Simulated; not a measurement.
**Notes on Mo2Se3**

```xyz
10
Lattice="0.0000 3.6748 0.0000 6.5611 -1.8374 0.0000 0.7981 0.0000 -9.0140" Properties=species:S:1:pos:R:3 pbc="T T T"
Mo    1.9281    1.8374   -5.0442
Mo    5.4311    0.0000   -3.9698
Mo    3.3233    0.0000   -7.7448
Mo    4.0359    1.8374   -1.2692
Se    0.9472    0.0000   -6.4144
Se    6.4121    1.8374   -2.5996
Se    4.1743    1.8374   -5.9438
Se    3.1850    0.0000   -3.0702
Se    5.6861    0.0000   -8.6868
Se    1.6732    1.8374   -0.3272
```

The numbers come from plane-wave PAW DFT: r2SCAN, no spin polarisation, 500 eV, 7×7×3 Γ-centred k points, fermi-dirac occupations (width 0.1 eV). Nothing was relaxed.

**Question.** Describe some of the short contacts.

**Answer.** Mo–Se at 2.42 Å: least valence density 0.65 e/Å³ and ELF 0.48 there. Both are smooth PAW fields, read partly inside the augmentation spheres.

**Question.** Metal or insulator?

**Answer.** It is a metal, with about 9.5 states/eV a cell as the mean within 0.25 eV of the Fermi level, mostly Mo d (78 %) and Se p (16 %).

**Question.** Which atom feels the largest force, and which way?

**Answer.** The largest is on Se7 (and as large on other atoms): 0.84 eV/Å, components (0.81, 0.00, -0.21). It makes 172° with the line to a nearest neighbour, Mo1 at 2.42 Å, pointing away from it.

**Question.** Is the cell too large or too small?

**Answer.** The pressure is -7.8 GPa (compression positive), so with the atoms held at these fractions the cell would first shrink; the forces are large, so a full relaxation may end otherwise. The principal stresses -13.0, -9.3, -1.1 GPa differ, so its shape would change too.

**Question.** Which element gives electrons and which takes them?

**Answer.** Bader charges in e: Mo +0.92 to +1.11, Se -0.78 to -0.60. In the mean Mo gives up most and Se takes most.

Origin: a known structure type with other elements, at an estimated volume, so it need not be a known compound. Caveats: many states at the Fermi level without spin polarisation, so a magnetic state may lie lower.

The run behind this (10 atoms in its input) took 5 min (wall time) on one thread (processor not recorded). The program was a development build.
